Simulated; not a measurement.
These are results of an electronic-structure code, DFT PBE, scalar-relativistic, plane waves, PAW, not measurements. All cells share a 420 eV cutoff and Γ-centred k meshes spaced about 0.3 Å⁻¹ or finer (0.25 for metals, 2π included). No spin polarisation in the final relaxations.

These are static total energies at zero pressure. All come from trial cells, and lower structures may exist.

Question: Order these relaxed structures of GaAs2 by energy, lowest first, with the energy over the lowest of them.
A.

```cif
data_structure
_symmetry_space_group_name_H-M 'P-3m1'
_symmetry_Int_Tables_number 164
_cell_length_a 3.9308
_cell_length_b 3.9308
_cell_length_c 11.4251
_cell_angle_alpha 90.000
_cell_angle_beta 90.000
_cell_angle_gamma 120.000
_cell_volume 152.88
loop_
_atom_site_label
_atom_site_type_symbol
_atom_site_symmetry_multiplicity
_atom_site_Wyckoff_symbol
_atom_site_fract_x
_atom_site_fract_y
_atom_site_fract_z
_atom_site_occupancy
Ga1 Ga 2 d 0.33333 0.66667 0.08306 1
As1 As 2 d 0.66667 0.33333 0.55693 1
As2 As 2 d 0.66667 0.33333 0.16375 1
```

B.

```cif
data_structure
_symmetry_space_group_name_H-M 'I4_122'
_symmetry_Int_Tables_number 98
_cell_length_a 7.8116
_cell_length_b 7.8116
_cell_length_c 4.8164
_cell_angle_alpha 90.000
_cell_angle_beta 90.000
_cell_angle_gamma 90.000
_cell_volume 293.90
loop_
_atom_site_label
_atom_site_type_symbol
_atom_site_symmetry_multiplicity
_atom_site_Wyckoff_symbol
_atom_site_fract_x
_atom_site_fract_y
_atom_site_fract_z
_atom_site_occupancy
Ga1 Ga 4 a 0.00000 0.00000 0.00000 1
As1 As 8 f 0.94807 0.75000 0.62500 1
```

C.

```cif
data_structure
_symmetry_space_group_name_H-M 'Pa-3'
_symmetry_Int_Tables_number 205
_cell_length_a 6.3239
_cell_length_b 6.3239
_cell_length_c 6.3239
_cell_angle_alpha 90.000
_cell_angle_beta 90.000
_cell_angle_gamma 90.000
_cell_volume 252.90
loop_
_atom_site_label
_atom_site_type_symbol
_atom_site_symmetry_multiplicity
_atom_site_Wyckoff_symbol
_atom_site_fract_x
_atom_site_fract_y
_atom_site_fract_z
_atom_site_occupancy
Ga1 Ga 4 a 0.00000 0.50000 0.50000 1
As1 As 8 c 0.89066 0.10934 0.60934 1
```

D.

```cif
data_structure
_symmetry_space_group_name_H-M 'R-3m:H'
_symmetry_Int_Tables_number 166
_cell_length_a 4.0267
_cell_length_b 4.0267
_cell_length_c 32.4497
_cell_angle_alpha 90.000
_cell_angle_beta 90.000
_cell_angle_gamma 120.000
_cell_volume 455.65
loop_
_atom_site_label
_atom_site_type_symbol
_atom_site_symmetry_multiplicity
_atom_site_Wyckoff_symbol
_atom_site_fract_x
_atom_site_fract_y
_atom_site_fract_z
_atom_site_occupancy
Ga1 Ga 6 c 0.00000 0.00000 0.73467 1
As1 As 6 c 0.00000 0.00000 0.81570 1
As2 As 6 c 0.66667 0.33333 0.71278 1
```

Answer: A (0 meV/atom), B (17 meV/atom), D (34 meV/atom), C (44 meV/atom). Forms: A P-3m1; B I4_122; D R-3m; C pyrite type, Pa-3. Counting As atoms around Ga (those within 1.25 times the shortest such distance or 1.15 times the sum of covalent radii, 1.27 where that leaves under three; a plus sign parts nearer from farther groups): A has Ga 3+1; B has Ga 4; D has Ga 4; C has Ga 6. A holds As–As nets (shortest 2.62 Å); B holds As–As chains (shortest 2.50 Å); D holds As–As nets (shortest 2.59 Å); C holds As–As pairs (shortest 2.40 Å).

The k mesh leaves some 4 meV/atom of noise in the energy of each metallic cell. Weakly bound directions are ill-defined at this level, which has no dispersion term (P-3m1, R-3m), and this can change margins and order among such cells. With atoms moved at random, P-3m1 came back. Without a clear test, and held by symmetry: I4_122, R-3m and Pa-3.

Some candidate types were left out of the draw beforehand, so a known form may be missing.

Cost: 8 of the runs behind this (PBE cell relaxation; inputs of 6 to 12 atoms) took 16 s to 8.7 min of wall time each (median 99 s), on one thread of Intel Xeon Platinum 8488C (Sapphire Rapids). Launch command: `dft run input.yaml --threads 1 --pin off --max-ram 2560MiB --backend cpu --events-out ev --progress --plain --runs-dir out`. The hosts were shared with other jobs. The program was a development build.
